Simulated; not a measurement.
Structure: CsH (NiAs type), at its r2SCAN minimum. Around Cs lie 6 H at 3.20 Å; around H lie 6 Cs at 3.20 Å.

Space group P6_3/mmc (No. 194). a = 4.368 Å, b = 4.368 Å, c = 7.849 Å, α = 90.00°, β = 90.00°, γ = 120.00°
```
atom  site  symmetry       x       y       z
  Cs    2a      -3m.  0.0000  0.0000  0.0000
   H    2c      -6m2  0.3333  0.6667  0.2500
```

The questions ask for values computed with an electronic-structure code on this geometry. Non-magnetic throughout. Whether this structure exists isn't addressed.

Given (12×12×4 mesh): With LDA the gap is 1.94 eV and direct, at M.

Q: What does PBE give for the gap (12×12×4 mesh)?

A: With PBE the gap is 2.29 eV and direct, at M. The gap differs by +0.36 eV from LDA's.

Q: Estimate the gap with PBE+SOC on 12×12×4.

A: With PBE+SOC the gap is 2.29 eV and direct, at M. Spin-orbit coupling itself accounts for -0.001 eV. The gap differs by +0.35 eV from LDA's.

Q: What does HSE06 give for the gap (6×6×2 mesh)?

A: The HSE06 gap is direct at M: 3.21 eV. The gap differs by +1.27 eV from LDA's.

Q: Estimate the gap with DDH-PBE0 on 6×6×2.

A: DDH-PBE0 gives a direct gap of 4.42 eV at M. The share of exact exchange is 0.325. The gap differs by +2.48 eV from LDA's.

Q: Order these levels by the gap that they give, smallest first.
A. LDA
B. r2SCAN
C. PBE0
D. DDH-PBE0
E. HSE06
F. PBE

A: A (1.94 eV), F (2.29 eV), B (2.60 eV), E (3.21 eV), C (3.92 eV), D (4.42 eV).

Q: What does G0W0@PBE with 387 empty bands, a screening cutoff of 120 eV and a 6×6×2 mesh give?

A: 4.11 eV (PBE's gap over the path plus the quasiparticle shift read on the mesh). G0W0 moves the gap on the mesh from 2.29 eV (PBE) to 4.11 eV (direct at M). Renormalisation factors Z lie between 0.72 and 0.82. G0W0 values are finite-basis, finite-mesh values.

Q: Roughly how does the cost of the PBE+SOC run (12×12×4) compare with r2SCAN's (12×12×4)?

A: About 2.9 times as much (50 core-seconds against 18 core-seconds, on 2 threads of Arm Neoverse V2 (shared host)).

Q: How strongly does the crystal screen a field with clamped ions (PBE)?

A: The electronic dielectric tensor ε∞ is 3.03 along x and y, 3.17 along z. Born charges, averaged over directions: Cs +1.13, H -1.13 e.

Q: Relaxed again with PBEsol, is the cell stable at the zone centre, and where do its optical modes lie?

A: The zone-centre optical frequencies run from 27 to 714 cm⁻¹, none imaginary (the rest of the zone wasn't tested). The long-range field leaves the highest mode where it is.

Q: What do these levels agree on?

A: Taking G0W0@PBE (387 empty bands, 120 eV, 6×6×2), 4.11 eV, as the yardstick (a computed one, not at the basis limit), PBE0 comes nearest, -0.19 eV off, at about 8 times r2SCAN's rough cost; G0W0 itself took about 30 times r2SCAN's rough cost. The others: DDH-PBE0 +0.31, HSE06 -0.90, r2SCAN -1.51, PBE -1.82, LDA -2.18 eV. The yardstick's own error is a tenth of an eV or more. r2SCAN covers 34 % of the step from PBE to HSE06, while HSE06 needs about 8 times r2SCAN's rough cost (on a coarser mesh). Spin-orbit coupling moves PBE's least or direct gap by up to 0.001 eV, so it can be left out where a tenth of an eV counts. All these functionals give a gap of the same kind, direct.

Only the levels marked +SOC include spin-orbit coupling.
